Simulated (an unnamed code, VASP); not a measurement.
**CdS: VASP beside the unnamed code**

Wanted: the spread between two codes on one cell, functional and k mesh. The structure shown is the end of the unnamed-code relaxation below.

Main program and level: unnamed code; plane waves, with VASP 6.6.1 beside it; PBEsol.

### 1. The structure

It takes space group P6_3mc (No. 186, hexagonal). The conventional cell has a = 4.042 Å, b = 4.042 Å, c = 6.836 Å, α = 90.00°, β = 90.00°, γ = 120.00°. Nearest to Cd lie 4 S at 2.50 to 2.51 Å. Nearest to S lie 4 Cd at 2.50 to 2.51 Å. Farther neighbours and most contacts between anions are not listed.

### 2. The unnamed code: relaxation, PBEsol

The unnamed code runs on its PAW soft_1 files.

This run makes the geometry at which the two programs are then compared.

Contents of input.yaml:

```yaml
crystal:
  lattice:
    - [4.04176108, 0.0, 0.0]
    - [-2.02088054, 3.5002677713, 0.0]
    - [0.0, 0.0, 6.790295336]
  atoms:
    - { symbol: Cd, position: [0.3333333, 0.6666667, 0.9999464] }
    - { symbol: Cd, position: [0.6666667, 0.3333333, 0.4999464] }
    - { symbol: S, position: [0.6666667, 0.3333333, 0.1234066] }
    - { symbol: S, position: [0.3333333, 0.6666667, 0.6234066] }
kpoints:
  mp_grid: { grid: [8, 8, 4] }
scf:
  occupations: { method: fermi_dirac, width: 0.02 }
hamiltonian:
  xc: pbesol
  pseudopotentials: { kind: paw, paw: { folder: soft_1 }, xc_functional: pbe }
basis:
  ecutwfc: 600
output:
  forces: true
  stress: true
  write_density: true
  write_potential: true
  elf: true
  volumetric_format: npy
relax:
  f_tol: 0.005
  max_steps: 70
  cell: { stress_tol: 0.02, p_target: 0, fix: [a, b, alpha, beta, gamma] }
```

Run with:

```console
dft run input.yaml --threads 8 --pin off --max-ram 18432MiB --backend cpu --events-out ev --progress --plain --runs-dir out
```

Numbers of over 12 decimals in the logs are rounded to 6 here.

What it wrote:

```text
Engine: dft, aarch64-unknown-linux-gnu
Pseudopotentials: kind: paw
Pseudopotential: Cd, paw, valence charge 20, recommended cutoff 420 eV (normal), soft_1/Cd.paw
Pseudopotential: S, paw, valence charge 6, recommended cutoff 420 eV (normal), soft_1/S.paw
Functional definition: PBEsol
  exchange = pbesol_x
  correlation = pbesol_c
Crystal: 4 atoms, lattice volume = 96.064 Å³
Basis set: ecut = 600 eV, 3159 PW (Γ), exchange–correlation on 72×72×120 points (8 copies of the dense FFT grid, shifted against one another)
Bands: 32, of which v1, the nominal top of the filled ones, is band 26 counted from 1 (25 counted from 0)
Symmetry: 12 space group operations
Space group: P63mc (ITA 186), of the structure as read, at distance tolerance 4.6e-5 Å
k-points: 30 of 256 (time reversal used)
Non-local potential: Cd, projectors of the file, l = 0: 3, l = 1: 2, l = 2: 2, l = 3: 1
Non-local potential: S, projectors of the file, l = 0: 2, l = 1: 2, l = 2: 1
PAW form: soft (Blöchl's): semilocal exchange-correlation on the pseudo side does not see the compensation charge
PAW frozen core: Cd, regenerated for the run's functional, and the local potential with it (the file was generated under x = pbe(κ = 0.804, μ = 0.219515), c = pbe(β = 0.066725))
PAW frozen core: S, regenerated for the run's functional, and the local potential with it (the file was generated under x = pbe(κ = 0.804, μ = 0.219515), c = pbe(β = 0.066725))
PAW one-centre angular grid: Cd, 590 points (default); XC on 64 Gauss nodes
PAW one-centre angular grid: S, 110 points (default); XC on 64 Gauss nodes
Initial density: superposition of atomic densities (chi_scale 0.1, normalization cell, long waves kept (reshape's long-wave potential 0.00 eV rms))
Initial wavefunctions: pseudopotential atomic-orbital guess
Functional: x = pbesol(κ = 0.804, μ = 0.123457), c = pbesol(β = 0.046)
SCF iter   1: F=—  HF=-18140.663873 eV  |F-HF|=—  |Δ(HF+E_count)|=         —  Δρ=2.56e-2  dr2=5.04e-1  ethr=3.10e-3  ⟨swp⟩=7.5  Hψ=4349  notcnv=0
preconditioner: auto → Resta (q_TF=auto, 2.463 Å⁻¹)  ε∞=4.7  [insulator: Δε(μ)=1.302 eV  Ē_g=11.896 eV  σ=0.020 eV  W_gap=1.00  n_scr=22 (ndim 8)  ℏωp=22.7 eV  f_vac=0.058  D(μ)=0.00/eV (n_scr^D=0)  ε∞_Penn≈4.7]
SCF iter   2: F=—  HF=-18140.562743 eV  |F-HF|=—  |Δ(HF+E_count)|=   1.01e-1  Δρ=1.31e-2  dr2=1.32e-1  ethr=9.70e-4  ⟨swp⟩=3.0  Hψ=1796  notcnv=0  defer=51
SCF iter   3: F=—  HF=-18140.548166 eV  |F-HF|=—  |Δ(HF+E_count)|=   1.46e-2  Δρ=4.17e-3  dr2=1.52e-2  ethr=2.55e-4  ⟨swp⟩=2.1  Hψ=1189  notcnv=0  defer=51
SCF iter   4: F=—  HF=-18140.547547 eV  |F-HF|=—  |Δ(HF+E_count)|=   6.19e-4  Δρ=9.14e-4  dr2=1.01e-3  ethr=2.93e-5  ⟨swp⟩=2.0  Hψ=1518  notcnv=0  defer=51
SCF iter   5: F=—  HF=-18140.548435 eV  |F-HF|=—  |Δ(HF+E_count)|=   8.88e-4  Δρ=3.63e-4  dr2=1.83e-4  ethr=1.93e-6  ⟨swp⟩=2.9  Hψ=1516  notcnv=0  defer=51
SCF iter   6: F=—  HF=-18140.548709 eV  |F-HF|=—  |Δ(HF+E_count)|=   2.74e-4  Δρ=7.42e-5  dr2=5.16e-6  ethr=3.51e-7  ⟨swp⟩=2.0  Hψ=1512  notcnv=0  defer=51
SCF iter   7: F=—  HF=-18140.548690 eV  |F-HF|=—  |Δ(HF+E_count)|=   1.88e-5  Δρ=1.24e-5  dr2=2.11e-7  ethr=9.93e-9  ⟨swp⟩=2.0  Hψ=1471  notcnv=0  defer=51
SCF iter   8: F=-18140.548691 eV  HF=-18140.548691 eV  |F-HF|=2.40e-8  |Δ(HF+E_count)|=   4.97e-7  Δρ=3.43e-6  dr2=1.53e-8  ethr=1.92e-10  ⟨swp⟩=10.1  Hψ=6318  notcnv=0
SCF 1 converged in 8 iterations: F = -18140.548691 eV  dr2 = 1.53e-8
  greatest PAW one-centre occupation: 1.000 electrons in one spin orbital (limit 2), on the Cd atom at site 1 (counted from 0), in its partial waves of l = 0
relax step   1: F+E_penalty+E_count = -18140.54869071 eV  Δ(F+E_penalty+E_count) = +0.000e0 eV  max|allowed force component| = 2.567e-1 eV/Å  Δτ_max = 0.0000 Å  P = +1.978 GPa  Ω = 96.064 Å³  fix = [a, b, alpha, beta, gamma]  reactions: a +3.189, b +3.189 GPa  (8 SCF iters, dr2 threshold 1.00e-7 eV, accepted)
[...]
relax step   2: F+E_penalty+E_count = -18140.56093671 eV  Δ(F+E_penalty+E_count) = -1.225e-2 eV  max|allowed force component| = 1.212e-1 eV/Å  Δτ_max = 0.0169 Å  P = +1.612 GPa  Ω = 96.399 Å³  energy of the carried Pulay correction = -7.957e-6 eV  fix = [a, b, alpha, beta, gamma]  reactions: a +2.511, b +2.511 GPa  (5 SCF iters, dr2 threshold 4.00e-7 eV, accepted)
[...]
relax step   3: F+E_penalty+E_count = -18140.56420198 eV  Δ(F+E_penalty+E_count) = -3.265e-3 eV  max|allowed force component| = 7.932e-4 eV/Å  Δτ_max = 0.0139 Å  P = +1.308 GPa  Ω = 96.715 Å³  energy of the carried Pulay correction = -1.542e-5 eV  fix = [a, b, alpha, beta, gamma]  reactions: a +1.958, b +1.958 GPa  (5 SCF iters, dr2 threshold 4.00e-7 eV, accepted)
[...]
relax step   4: F+E_penalty+E_count = -18140.56421778 eV  Δ(F+E_penalty+E_count) = -1.580e-5 eV  max|allowed force component| = 8.285e-4 eV/Å  Δτ_max = 0.0000 Å  P = +1.308 GPa  Ω = 96.715 Å³  fix = [a, b, alpha, beta, gamma]  reactions: a +1.958, b +1.958 GPa  stress off target by 8.52e-3 GPa on what of the cell is left free  SCF on the basis re-selected at this cell (its energy is not comparable with the rows above)  (7 SCF iters)
basis re-selected at this cell: Δ(F+E_penalty+E_count) = -1.580e-5 eV, ΔP = -0.000 GPa vs the last step (what re-selecting the basis moved, of the pressure what is left beyond the Pulay correction that the steps carried, after the strain that the cell walked since its last selection, with what the two solves' SCF thresholds leave and, on support functions, any second-order correction that the steps lacked; it is no m [...]
SCF converged after 7 iterations
Free energy (F): -18140.564218 eV
Harris-Foulkes:  -18140.564218 eV  (|F-HF|=7.28e-12)
Internal energy: -18140.564218 eV  (E = F + TS)
E sigma→0 (E₀):  -18140.564218 eV
Fermi energy:    7.749326 eV
--- Per-component energies (eV) ---
  E_band       = -1002.703364
  E_kinetic    = 1092.911713
  E_local      = -8008.408932  (includes V_loc(G=0)·N_el)
  E_nonlocal   = 315.350078
  E_hartree    = 3642.870965
  E_xc         = -487.455696
  E_vxc        = -557.103253  (∫ρ·V_xc dr)
  E_paw        = -9243.178594  (= ΣΔE_a)
  E_vpaw       = -1131.194821  (= ΣTr[D̂ρ^β])
  E_aug_tail   = -0.000143  (compensation charges beyond the density's cutoff)
  E_ewald      = -5453.461428
  E_core_change = 0.807820  (= ΣΔE_core)
  E_smearing   = -0.000000  (= −TS)
  E_closure    = 0.000000  (closes the sum)
  Σ components = -18140.564218   (vs F -18140.564218, Δ=0.00e0)
--- Forces (eV/Å), atoms counted from 1 ---
  atom   1  Cd     0.00000000    -0.00000000    -0.00082857
  atom   2  Cd    -0.00000000     0.00000000    -0.00082857
  atom   3  S     -0.00000000     0.00000000     0.00082833
  atom   4  S     -0.00000000    -0.00000000     0.00082833
  max |Σ_I F_I| component: 4.80e-7 eV/Å
--- Stress (GPa, compression-positive) ---
        1.957518       0.000000       0.000000
        0.000000       1.957518       0.000000
        0.000000       0.000000       0.008520
  P = ⅓ Tr σ = 1.3079 GPa (13.079 kbar)
--- Band table (eV; the first three rows and the last of 30) ---
  k-point 0: bands = [... 22 lower, 6.4525, 7.0214, 7.2202, 7.2202, 8.2643, 10.1592, 13.4792, 13.7087, ... 2 higher]
  k-point 1: bands = [... 22 lower, 6.5574, 6.5574, 7.0993, 7.0993, 9.2008, 10.1890, 13.1495, 13.7890, ... 2 higher]
  k-point 2: bands = [... 22 lower, 6.8204, 6.8204, 6.8204, 6.8204, 10.0510, 10.0510, 13.1417, 13.1417, ... 2 higher]
  k-point 29: bands = [... 22 lower, 4.7559, 4.7559, 5.8228, 5.8228, 11.2467, 11.2467, 13.0199, 13.0199, ... 2 higher]
--- Relaxed structure (3 steps of the walk, 3 accepted, 1 SCFs on fresh bases) ---
  F+E_penalty+E_count = -18140.56421778 eV   max|allowed force component| = 8.285e-4 eV/Å   (the final SCF, on the basis selected at the relaxed cell)
  cell:  # Å, volume = 96.7148 Å³
    - [4.041761, 0, 0.0]
    - [-2.020881, 3.500268, 0.0]
    - [0.0, 0.0, 6.836298]
  atoms:
    - { symbol: Cd, position: [0.333333, 0.666667, 0.995407] }
    - { symbol: Cd, position: [0.666667, 0.333333, 0.495407] }
    - { symbol: S, position: [0.666667, 0.333333, 0.127946] }
    - { symbol: S, position: [0.333333, 0.666667, 0.627946] }
```

Together with a second run for the bands (not shown), it took 24 s on 8 threads of Arm Neoverse N1, shared host.

Reading the cycles: dr2 is the Hartree energy of the density residual (eV), the measure of convergence; HF is the Harris–Foulkes estimate of the energy, which meets the free energy F at convergence.

### 3. VASP: single point, PBEsol, pair 1

The same cell, functional, mesh and smearing now go to VASP, with its own data sets.

Lines of VASP's logs that name or quote its potential files are left out.

Contents of INCAR:

```
SYSTEM = CdS
PREC = Accurate
ENCUT = 500
EDIFF = 1E-06
NELM = 120
ISMEAR = -1
SIGMA = 0.02
LREAL = .FALSE.
ALGO = Normal
GGA = PS
NBANDS = 24
LORBIT = 11
LWAVE = .FALSE.
LCHARG = .FALSE.
ISIF = 2
LASPH = .TRUE.
GGA_COMPAT = .FALSE.
EFERMI = MIDGAP
KPAR = 2
```

Contents of POSCAR:

```
CdS
1.0
    4.0417610800      0.0000000000      0.0000000000
   -2.0208805400      3.5002677713      0.0000000000
    0.0000000000      0.0000000000      6.8362983314
Cd S
2 2
Direct
    0.3333333334      0.6666666668      0.9954067587
    0.6666666668      0.3333333334      0.4954067587
    0.6666666668      0.3333333334      0.1279462413
    0.3333333334      0.6666666668      0.6279462413
```

Contents of KPOINTS:

```
Automatic mesh
0
Gamma
8 8 4
0 0 0
```

The projector-augmented-wave data sets are Cd and S (PBE family, release 64).

Run with:

```console
mpirun -np 2 vasp_std
```

What it wrote:

```text
[banner, memory and clock lines left out]
running    2 mpi-ranks, on    1 nodes
 distrk:  each k-point on    1 cores,    2 groups
 distr:  one band on    1 cores,    1 groups

 POSCAR found type information on POSCAR CdS
 POSCAR found :  2 types and       4 ions
|                                                                             |
|               ----> ADVICE to this user running VASP <----                  |
|                                                                             |
|     You enforced a specific xc type in the INCAR file but a different       |
|     [... a line on the potential file left out ...]
|     I HOPE YOU KNOW WHAT YOU ARE DOING!                                     |
|                                                                             |

 LDA part: xc-table for (Slater+PW92), standard interpolation
 POSCAR, INCAR and KPOINTS ok, starting setup
 FFT: planning ... GRIDC
 FFT: planning ... GRID_SOFT
 FFT: planning ... GRID
 WAVECAR not read
 entering main loop
       N       E                     dE             d eps       ncg     rms          rms(c)
DAV:   1     0.239559274239E+03    0.23956E+03   -0.17340E+04  1440   0.134E+03
DAV:   2    -0.250026143419E+01   -0.24206E+03   -0.23570E+03  1680   0.333E+02
DAV:   3    -0.144903915867E+02   -0.11990E+02   -0.11954E+02  1800   0.756E+01
DAV:   4    -0.146010126475E+02   -0.11062E+00   -0.11059E+00  1648   0.718E+00
DAV:   5    -0.146029915462E+02   -0.19789E-02   -0.19787E-02  1824   0.915E-01    0.117E+01
DAV:   6    -0.136336631243E+02    0.96933E+00   -0.20841E+00  1936   0.166E+01    0.907E+00
DAV:   7    -0.136142182981E+02    0.19445E-01   -0.79212E-01  1696   0.507E+00    0.374E+00
DAV:   8    -0.136049284631E+02    0.92898E-02   -0.12390E-01  1688   0.370E+00    0.559E-01
DAV:   9    -0.136032772686E+02    0.16512E-02   -0.19708E-02  1728   0.186E+00    0.163E-01
DAV:  10    -0.136031750497E+02    0.10222E-03   -0.13094E-03  1784   0.412E-01    0.843E-02
DAV:  11    -0.136031954002E+02   -0.20351E-04   -0.11951E-04  1744   0.712E-02    0.807E-02
DAV:  12    -0.136032317112E+02   -0.36311E-04   -0.60944E-05  1728   0.414E-02    0.537E-02
DAV:  13    -0.136032595949E+02   -0.27884E-04   -0.42049E-05  1544   0.357E-02    0.361E-02
DAV:  14    -0.136032583652E+02    0.12297E-05   -0.35847E-06  1624   0.157E-02    0.261E-02
DAV:  15    -0.136032563953E+02    0.19699E-05   -0.50107E-06  1592   0.105E-02    0.694E-03
DAV:  16    -0.136032563745E+02    0.20757E-07   -0.13099E-07   856   0.243E-03
   1 F= -.13603256E+02 E0= -.13603256E+02  d E =-.515155E-13
```

Hardware: 2 MPI ranks of Intel Xeon Platinum 8375C at 2.90GHz (Ice Lake), shared host.

Parts of OUTCAR (step 3):

```text
ion  position               nearest neighbor table
   1  0.333  0.667  0.995-   3 2.50   3 2.50   3 2.50   4 2.51
   2  0.667  0.333  0.495-   4 2.50   4 2.50   4 2.50   3 2.51
   3  0.667  0.333  0.128-   1 2.50   1 2.50   1 2.50   2 2.51
   4  0.333  0.667  0.628-   2 2.50   2 2.50   2 2.50   1 2.51

  LATTYP: Found a hexagonal cell.
 ALAT       =     4.0417610800
 C/A-ratio  =     1.6914157458

 Subroutine GETGRP returns: Found 12 space group operations
 (whereof  6 operations were pure point group operations)

The static configuration has the point symmetry C_3v.
 The point group associated with its full space group is C_6v.

 Found     30 irreducible k-points:

   k-points           NKPTS =     30   k-points in BZ     NKDIM =     30   number of bands    NBANDS=     24

   dimension x,y,z NGX =    30 NGY =   30 NGZ =   50
   dimension x,y,z NGXF=    60 NGYF=   60 NGZF=  100

   ENCUT  =  500.0 eV  36.75 Ry    6.06 a.u.   7.37  7.37 12.46*2*pi/ulx,y,z

   NELECT =      36.0000    total number of electrons

 k-points in reciprocal lattice and weights: Automatic mesh
   0.00000000  0.00000000  0.00000000       0.004
   0.12500000  0.00000000  0.00000000       0.023
   0.25000000  0.00000000  0.00000000       0.023
   0.37500000  0.00000000  0.00000000       0.023
   0.50000000  0.00000000  0.00000000       0.012
   0.12500000  0.12500000  0.00000000       0.023
   0.25000000  0.12500000  0.00000000       0.047
   0.37500000  0.12500000  0.00000000       0.047
   0.25000000  0.25000000  0.00000000       0.023
[...]
0.25000000  0.25000000  0.50000000       0.023
   0.37500000  0.25000000  0.50000000       0.023

 average (electrostatic) potential at core
       1 -39.0120       2 -39.0120       3 -89.1351       4 -89.1351

 E-fermi :   2.0108

 k-point     1 :       0.0000    0.0000    0.0000
  band No.  band energies     occupation
    ...
     14       0.7165      2.00000
     15       0.7165      2.00000
     16       1.2856      2.00000
     17       1.4859      2.00000
     18       1.4859      2.00000
     19       2.5358      0.00000
     20       4.4325      0.00000
     21       7.7722      0.00000
     22       7.9938      0.00000
     23       7.9938      0.00000
    ...

 k-point     2 :       0.1250    0.0000    0.0000
  band No.  band energies     occupation
    ...
     14       0.0563      2.00000
     15       0.5161      2.00000
     16       0.6043      2.00000
     17       1.1815      2.00000
     18       1.3704      2.00000
     19       3.3439      0.00000
     20       5.0321      0.00000
     21       7.4065      0.00000
     22       8.0618      0.00000
     23       8.2044      0.00000
    ...

 k-point     3 :       0.2500    0.0000    0.0000
  band No.  band energies     occupation
    ...
     14      -1.1229      2.00000
     15      -0.5634      2.00000
     16       0.0827      2.00000
     17       0.8292      2.00000
     18       1.0879      2.00000
     19       4.3109      0.00000
     20       5.6182      0.00000
     21       6.7900      0.00000
     22       7.6922      0.00000
     23       8.4472      0.00000
    ...

  Total        1.4431957      1.4431957      0.2689899      0.0000000      0.0000000      0.0000000
  in kB       23.9079801     23.9079801      4.4560868      0.0000000      0.0000000      0.0000000
  external PRESSURE =      17.4240157 kB  Pullay stress =       0.0000000 kB

  energy-cutoff  :      500.00
  volume of cell :       96.71
      direct lattice vectors                 reciprocal lattice vectors
     4.041761080  0.000000000  0.000000000     0.247416901  0.142846214  0.000000000
    -2.020880540  3.500267771  0.000000000     0.000000000  0.285692429  0.000000000
     0.000000000  0.000000000  6.836298331     0.000000000  0.000000000  0.146277993

 POSITION                                       TOTAL-FORCE (eV/Angst)
 -----------------------------------------------------------------------------------
      0.00000      2.33351      6.80490         0.000000     -0.000000     -0.005219
      2.02088      1.16676      3.38675        -0.000000      0.000000     -0.005219
      2.02088      1.16676      0.87468        -0.000000     -0.000000      0.005219
      0.00000      2.33351      4.29283         0.000000      0.000000      0.005219
 -----------------------------------------------------------------------------------
    total drift:                               -0.000000     -0.000000     -0.000939

  FREE ENERGIE OF THE ION-ELECTRON SYSTEM (eV)
  ---------------------------------------------------
  free  energy   TOTEN  =       -13.6032563745 eV

  energy  without entropy=      -13.6032563745  energy(sigma->0) =      -13.60325637

 total charge
# of ion       s       p       d       tot
------------------------------------------
    1        0.435   0.346   9.560  10.342
    2        0.435   0.346   9.560  10.342
    3        1.317   2.387   0.000   3.704
    4        1.317   2.387   0.000   3.704
--------------------------------------------------
tot          3.504   5.467  19.121  28.092

[... 3 further parts left out ...]
```

The run ends at a pressure of 1.74 GPa, with forces up to 0.0052 eV/Å.

### 4. Comparison

Known differences besides the potentials themselves: the data sets hold 52 valence electrons in the unnamed code (on its PAW soft_1 files) and 36 in VASP; the cutoff is 600 eV in the unnamed code and 500 eV in VASP; the unnamed code makes its cores anew for this functional, VASP keeps those of its PBE data sets; the unnamed code's pressure holds a Pulay correction, VASP's none. Total energies have different zeros and are not compared.

The two programs side by side:

```
              quantity  unnamed  VASP  difference
        pressure (GPa)    1.31   1.74       -0.43
gap on the k mesh (eV)   1.044  1.050      -0.006
```

The largest component of a force difference here is 4 meV/Å. A gap on the mesh is an upper bound, since the band edges may lie between its points.

### 5. The unnamed code: relaxation, PBEsol

This run makes the geometry at which the two programs are then compared. The cell compared in this pair holds 97.80 Å³, against 96.71 Å³ for the pair before.

The structure compared here is the end of the unnamed-code relaxation.

Changes to input.yaml since step 2:

```diff
@@ -2,5 +2,5 @@
   lattice:
-    - [4.04176108, 0.0, 0.0]
-    - [-2.02088054, 3.5002677713, 0.0]
-    - [0.0, 0.0, 6.790295336]
+    - [4.08300354, 0.0, 0.0]
+    - [-2.04150177, 3.5359847894, 0.0]
+    - [0.0, 0.0, 6.750036668]
   atoms:
@@ -22,6 +22,2 @@
   stress: true
-  write_density: true
-  write_potential: true
-  elf: true
-  volumetric_format: npy
 relax:
```

Run with:

```console
dft run input.yaml --threads 8 --pin off --max-ram 18432MiB --backend cpu --events-out ev --progress --plain --runs-dir out
```

What it wrote:

```text
[...]
Crystal: 4 atoms, lattice volume = 97.453 Å³
Basis set: ecut = 600 eV, 3261 PW (Γ), exchange–correlation on 72×72×108 points (8 copies of the dense FFT grid, shifted against one another)
Bands: 32, of which v1, the nominal top of the filled ones, is band 26 counted from 1 (25 counted from 0)
Symmetry: 12 space group operations
[...]
k-points: 30 of 256 (time reversal used)
[...]
--- Relaxed structure (3 steps of the walk, 3 accepted, 1 SCFs on fresh bases) ---
[...]
cell:  # Å, volume = 97.7965 Å³
    - [4.083004, 0, 0]
    - [-2.041502, 3.535985, 0]
    - [0, 0, 6.773809]
  atoms:
    - { symbol: Cd, position: [0.333333, 0.666667, 0.997613] }
    - { symbol: Cd, position: [0.666667, 0.333333, 0.497613] }
    - { symbol: S, position: [0.666667, 0.333333, 0.125740] }
    - { symbol: S, position: [0.333333, 0.666667, 0.625740] }
[key lines of the parts left out:]
SCF converged after 6 iterations
Free energy (F): -18140.582152 eV
Fermi energy:    7.576595 eV
P = ⅓ Tr σ = 0.6406 GPa (6.406 kbar)
```

Together with a second run for the bands (not shown), it took 18 s on 8 threads of Arm Neoverse N1, shared host.

(Part 1 of 2 ends here.)

[Lines on the potential files, build, host, timing and source positions are cut from VASP's logs without a mark.]

[Logs are printed without paths, hosts, clocks, repeated set-up lines and the standing remarks that a program may print on its own settings, such as how far it seeks lower states.]

[Hosts, paths, dates, database ids (printed as entryN), source tags and the programs' standing remarks are cut or masked in the printed files.]

[VASP runs that did not converge can be left out without a line of their own.]
